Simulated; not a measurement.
Theory: DFT PBE, scalar-relativistic, plane waves, PAW. All cells share a 420 eV cutoff and Γ-centred k meshes spaced at most about 0.3 Å⁻¹ (about 0.25 or finer for metals, 2π included). Spin is collinear in cells that carry moments; the others ran without spin or lost their moments.

Temperature and zero-point effects are left out.

**Question.** Order these relaxed structures of GaO2 by energy, lowest first, with the energy over the lowest of them.
A.
(parallel moments up to 0.5 μB)
Space group R3m:H (No. 160). a = 2.991 Å, b = 2.991 Å, c = 16.339 Å, α = 90.00°, β = 90.00°, γ = 120.00°
```
atom  site  symmetry       x       y       z
  Ga    3a        3m  0.6667  0.3333  0.3333
   O    3a        3m  0.6667  0.3333  0.0651
   O    3a        3m  0.3333  0.6667  0.2682
```

B.
(no moments)
Space group P-3m1 (No. 164). a = 3.060 Å, b = 3.060 Å, c = 3.998 Å, α = 90.00°, β = 90.00°, γ = 120.00°
| atom | site | symmetry | x | y | z |
| --- | --- | --- | --- | --- | --- |
| Ga | 1a | -3m. | 0.0000 | 0.0000 | 0.0000 |
| O | 2d | 3m. | 0.3333 | 0.6667 | 0.2370 |

C.
(parallel moments up to 0.4 μB)
Space group P6_3/mmc (No. 194). a = 5.964 Å, b = 5.964 Å, c = 9.759 Å, α = 90.00°, β = 90.00°, γ = 120.00°
```
atom  site  symmetry       x       y       z
  Ga    4f       3m. 0.3333  0.6667  0.9372
   O    6g     .2/m. 0.0000  0.5000  0.0000
   O    2d      -6m2  0.3333  0.6667  0.7500
```

**Answer.** B (0 meV/atom), C (73 meV/atom), A (104 meV/atom). Forms: B cadmium iodide type, P-3m1; C P6_3/mmc; A 3R molybdenite type, R3m. Counting O atoms around Ga (those within 1.25 times the shortest such distance or 1.15 times the sum of covalent radii): B has Ga 6; C has Ga 4; A has Ga 6. All come from invented guesses. The lowest form computed isn't among them: it has space group P3_121 (No. 152), 12.0 Å³/atom and lies 75 meV/atom below the best shown.

No dispersion correction is applied, so the spacing and binding between layers, chains or molecules are poorly described (P-3m1, R3m), and this can change margins and order among such cells. In P-3m1 an odd number of electrons in the primitive cell allows no gap without spin; a larger cell or a magnetic state could open one. A magnetic state wasn't ruled out in cells without spin, among them P-3m1. Another magnetic order may lie lower. Cells relaxed within their symmetry can be saddle points. Some candidate types were left out of the draw beforehand, so a known form may be missing.
